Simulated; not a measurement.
Input, command and steps of a relaxation.

```yaml
crystal:
  lattice:
    - [2.2251761392, 2.2099940752, 4.4438403923]
    - [-2.2192540666, -2.2391448304, 4.4554547336]
    - [6.6389958921, -4.4272966597, 2.2438407135]
  atoms:
    - { symbol: "N", position: [0.9455032106, 0.7523078561, 0.601258937] }
    - { symbol: "N", position: [0.8558935408, 0.2503389668, 0.79721305] }
    - { symbol: "N", position: [0.3480470295, 0.7504301425, 0.7984325308] }
    - { symbol: "N", position: [0.7602871955, 0.7388262641, 0.0020766663] }
    - { symbol: "N", position: [0.1487682965, 0.7422744786, 0.2024806278] }
    - { symbol: "N", position: [0.0530634164, 0.2495832886, 0.3985935761] }
    - { symbol: "N", position: [0.5493720162, 0.7509214287, 0.3975468342] }
    - { symbol: "N", position: [0.452773652, 0.2462170765, 0.6019765578] }
    - { symbol: "N", position: [0.2385376199, 0.2612552226, 0.0022003406] }
    - { symbol: "N", position: [0.6496117985, 0.2574998917, 0.2019002166] }
    - { symbol: Sc, position: [0.6012994161, 0.9999482953, 0.7997728821] }
    - { symbol: Sc, position: [0.0004004799, 0.0002066339, 0.0004390574] }
    - { symbol: Sc, position: [0.3999738507, 8.97e-06, 0.2000643967] }
    - { symbol: Sc, position: [0.7974584876, 0.0006088921, 0.404261146] }
    - { symbol: Sc, position: [0.5014136814, 0.499869268, 0.998298476] }
    - { symbol: Ta, position: [0.2035537975, 0.997936559, 0.5955045118] }
    - { symbol: Ta, position: [0.1053138139, 0.5000780232, 0.7918508456] }
    - { symbol: Ta, position: [0.2968660942, 0.4998778364, 0.4076229001] }
    - { symbol: Ta, position: [0.7006727501, 0.5003279025, 0.5971213183] }
    - { symbol: Ta, position: [0.8957251681, 0.5005669653, 0.2077356206] }
  symmetry: { detect: false }
basis:
  ecutwfc: 420
kpoints:
  mp_grid: { grid: [4, 4, 3] }
hamiltonian:
  xc: pbe
scf:
  occupations: { method: gaussian, width: 0.1 }
  lower_state_search: "off"
output:
  forces: true
  stress: true
  eigenvalues: true
relax:
  adjacent_minimum: "off"
  f_tol: 0.04
  max_steps: 25
  cell: { stress_tol: 0.3 }
```

```bash
dft run input.yaml --threads 4 --pin off --max-ram 9216MiB --backend cpu --events-out ev --progress --plain --runs-dir out
```

The calculation used DFT PBE, scalar-relativistic, plane waves, PAW.

Of 5 frames 5 are shown, positions in Å and forces in eV/Å; the SCF threshold varies from step to step. Steps run on the plane waves of an earlier cell, with a Pulay correction in the pressure. The basis is chosen afresh for the last frame, the zero of the energies, and can be on the way; energy and pressure step there, also at an unchanged geometry.

```xyz
20
Lattice="2.2252 2.2100 4.4438 -2.2193 -2.2391 4.4555 6.6390 -4.4273 2.2438" Properties=species:S:1:pos:R:3:forces:R:3 pbc="T T T" step=1 free_energy_over_end_meV_per_atom=0.88 pressure_GPa=0.18
N     4.4261   -2.2569    8.9027   -0.0660   -0.0020    0.0260
N     6.6416   -2.1985    6.7076   -0.0320    0.1230   -0.0240
N     4.4099   -4.4460    6.6817   -0.0950    0.0320    0.0020
N     0.0659    0.0167    6.6751   -0.0470   -0.0360   -0.0370
N     0.0280   -2.2297    4.4226    0.0170   -0.0150    0.0500
N     2.2104   -2.2063    2.2422    0.1400   -0.0270   -0.0480
N     2.1953   -2.2274    6.6791    0.0730   -0.1550    0.0430
N     4.4576   -2.2158    4.4598   -0.0370    0.0900    0.0040
N    -0.0344   -0.0676    2.2290    0.0390    0.0410    0.0370
N     2.2145   -0.0348    4.4871    0.0340   -0.0390   -0.0550
Sc    4.4285   -4.4510    8.9219    0.1030   -0.1090   -0.0270
Sc    0.0033   -0.0015    0.0037    0.0650   -0.0490   -0.0120
Sc    2.2182   -0.0018    2.2264   -0.1300    0.1440    0.0050
Sc    4.4570   -0.0288    4.4536   -0.0560    0.1130   -0.0030
Sc    6.6341   -4.4309    6.6954    0.0290   -0.0650    0.0040
Ta    2.1918   -4.4211    6.6870    0.0800   -0.0630   -0.0050
Ta    4.3816   -4.3928    4.4729    0.1780   -0.1590    0.0560
Ta    2.2574   -2.2679    4.4610   -0.0890    0.0600    0.0160
Ta    4.4131   -2.2155    6.6827    0.0080   -0.0550   -0.0330
Ta    2.2614   -0.0610    6.6768   -0.2160    0.1710    0.0000
20
Lattice="2.2087 2.2291 4.4392 -2.2424 -2.2242 4.4536 6.6324 -4.4163 2.1958" Properties=species:S:1:pos:R:3:forces:R:3 pbc="T T T" step=2 free_energy_over_end_meV_per_atom=0.47 pressure_GPa=-0.09
N     4.3893   -2.2228    8.8694   -0.0140    0.0400    0.0110
N     6.6176   -2.1660    6.6646   -0.0340    0.0730   -0.0300
N     4.3794   -4.4212    6.6418   -0.0500    0.0340   -0.0030
N     0.0306    0.0400    6.6678    0.0040   -0.0170   -0.0090
N     0.0065   -2.2113    4.4131    0.0210   -0.0370    0.0380
N     2.2044   -2.1964    2.2195    0.0850   -0.0740   -0.0010
N     2.1679   -2.2061    6.6579    0.0590   -0.0680    0.0410
N     4.4382   -2.1928    4.4289   -0.0580    0.0300   -0.0120
N    -0.0401   -0.0558    2.2289   -0.0060    0.0210    0.0080
N     2.1970   -0.0186    4.4702    0.0130   -0.0190   -0.0230
Sc    4.3925   -4.4209    8.8782    0.0490   -0.0310   -0.0460
Sc    0.0068   -0.0053    0.0027    0.0140    0.0000   -0.0110
Sc    2.2060    0.0148    2.2144   -0.0470    0.0370    0.0240
Sc    4.4389   -0.0017    4.4304   -0.0210    0.0380    0.0220
Sc    6.6084   -4.4040    6.6438   -0.0030   -0.0280   -0.0030
Ta    2.1656   -4.3993    6.6558    0.0540   -0.0170   -0.0220
Ta    4.3722   -4.3806    4.4361    0.0480   -0.1100   -0.0350
Ta    2.2335   -2.2489    4.4400   -0.0340    0.0410    0.0470
Ta    4.3873   -2.1910    6.6488   -0.0180   -0.0210   -0.0170
Ta    2.2240   -0.0278    6.6615   -0.0640    0.1060    0.0220
20
Lattice="2.2171 2.2201 4.4368 -2.2332 -2.2319 4.4507 6.6399 -4.4236 2.2158" Properties=species:S:1:pos:R:3:forces:R:3 pbc="T T T" step=3 free_energy_over_end_meV_per_atom=0.12 pressure_GPa=-0.05
N     4.4083   -2.2403    8.8767    0.0000    0.0460    0.0000
N     6.6322   -2.1790    6.6745   -0.0270    0.0370   -0.0180
N     4.3940   -4.4358    6.6528   -0.0200    0.0180    0.0120
N     0.0434    0.0259    6.6628   -0.0020   -0.0070   -0.0030
N     0.0160   -2.2205    4.4178    0.0200   -0.0190    0.0230
N     2.2132   -2.2037    2.2278    0.0400   -0.0630    0.0040
N     2.1842   -2.2216    6.6658    0.0400   -0.0310    0.0250
N     4.4469   -2.2027    4.4379   -0.0540    0.0010   -0.0080
N    -0.0356   -0.0585    2.2277    0.0000    0.0120    0.0030
N     2.2060   -0.0274    4.4721    0.0170   -0.0240   -0.0160
Sc    4.4141   -4.4408    8.8864    0.0160   -0.0160   -0.0100
Sc    0.0072   -0.0052    0.0018    0.0050   -0.0040    0.0010
Sc    2.2092    0.0110    2.2197   -0.0060    0.0150    0.0050
Sc    4.4479   -0.0103    4.4385   -0.0150    0.0240    0.0000
Sc    6.6243   -4.4207    6.6607   -0.0040   -0.0020    0.0010
Ta    2.1837   -4.4141    6.6632    0.0310    0.0050   -0.0150
Ta    4.3857   -4.3955    4.4479    0.0350   -0.0510    0.0230
Ta    2.2419   -2.2566    4.4490   -0.0130    0.0360    0.0120
Ta    4.4018   -2.2067    6.6563   -0.0180   -0.0160   -0.0200
Ta    2.2352   -0.0374    6.6639   -0.0450    0.0400   -0.0190
20
Lattice="2.2172 2.2164 4.4373 -2.2288 -2.2335 4.4516 6.6386 -4.4269 2.2221" Properties=species:S:1:pos:R:3:forces:R:3 pbc="T T T" step=4 free_energy_over_end_meV_per_atom=0.00 pressure_GPa=0.10
N     4.4113   -2.2433    8.8813    0.0140    0.0260   -0.0140
N     6.6304   -2.1822    6.6780   -0.0130    0.0020    0.0040
N     4.3952   -4.4403    6.6592    0.0230   -0.0110    0.0150
N     0.0457    0.0205    6.6633   -0.0090   -0.0020    0.0020
N     0.0200   -2.2237    4.4225    0.0060   -0.0020    0.0000
N     2.2172   -2.2102    2.2309   -0.0050   -0.0300    0.0150
N     2.1901   -2.2283    6.6720   -0.0030    0.0140    0.0080
N     4.4428   -2.2065    4.4410   -0.0140   -0.0190   -0.0120
N    -0.0338   -0.0584    2.2285    0.0090    0.0050   -0.0020
N     2.2078   -0.0320    4.4727    0.0020   -0.0020   -0.0040
Sc    4.4181   -4.4479    8.8907   -0.0070    0.0000    0.0040
Sc    0.0078   -0.0057    0.0016   -0.0010    0.0030    0.0050
Sc    2.2090    0.0094    2.2226    0.0140   -0.0020   -0.0060
Sc    4.4465   -0.0125    4.4422    0.0010    0.0050   -0.0050
Sc    6.6248   -4.4268    6.6678   -0.0110    0.0090   -0.0030
Ta    2.1906   -4.4184    6.6666    0.0250    0.0200   -0.0120
Ta    4.3899   -4.4034    4.4545    0.0270   -0.0110    0.0320
Ta    2.2421   -2.2570    4.4540   -0.0200    0.0290    0.0160
Ta    4.4020   -2.2139    6.6589   -0.0070   -0.0300   -0.0220
Ta    2.2340   -0.0393    6.6657   -0.0280   -0.0060   -0.0180
20
Lattice="2.2172 2.2164 4.4373 -2.2288 -2.2335 4.4516 6.6386 -4.4269 2.2221" Properties=species:S:1:pos:R:3:forces:R:3 pbc="T T T" step=5 free_energy_over_end_meV_per_atom=0.00 pressure_GPa=0.10
N     4.4113   -2.2433    8.8813    0.0140    0.0260   -0.0140
N     6.6304   -2.1822    6.6780   -0.0130    0.0020    0.0040
N     4.3952   -4.4403    6.6592    0.0230   -0.0110    0.0140
N     0.0457    0.0205    6.6633   -0.0090   -0.0020    0.0020
N     0.0200   -2.2237    4.4225    0.0060   -0.0020    0.0000
N     2.2172   -2.2102    2.2309   -0.0050   -0.0300    0.0150
N     2.1901   -2.2283    6.6720   -0.0030    0.0140    0.0080
N     4.4428   -2.2065    4.4410   -0.0140   -0.0190   -0.0120
N    -0.0338   -0.0584    2.2285    0.0090    0.0050   -0.0020
N     2.2078   -0.0320    4.4727    0.0020   -0.0020   -0.0040
Sc    4.4181   -4.4479    8.8907   -0.0080    0.0000    0.0040
Sc    0.0078   -0.0057    0.0016   -0.0010    0.0030    0.0050
Sc    2.2090    0.0094    2.2226    0.0140   -0.0020   -0.0060
Sc    4.4465   -0.0125    4.4422    0.0010    0.0050   -0.0050
Sc    6.6248   -4.4268    6.6678   -0.0110    0.0090   -0.0030
Ta    2.1906   -4.4184    6.6666    0.0250    0.0200   -0.0120
Ta    4.3899   -4.4034    4.4545    0.0270   -0.0110    0.0320
Ta    2.2421   -2.2570    4.4540   -0.0200    0.0300    0.0170
Ta    4.4020   -2.2139    6.6589   -0.0070   -0.0300   -0.0220
Ta    2.2340   -0.0393    6.6657   -0.0280   -0.0060   -0.0180
```

Time: 79 s on 4 threads of Intel(R) Xeon(R) Platinum 8259CL CPU @ 2.50GHz (Skylake/Cascade Lake) (shared host), peak memory 1.2 GiB.

The k mesh is coarse. Spin–orbit coupling is left out, which can shift energies with elements as heavy as these.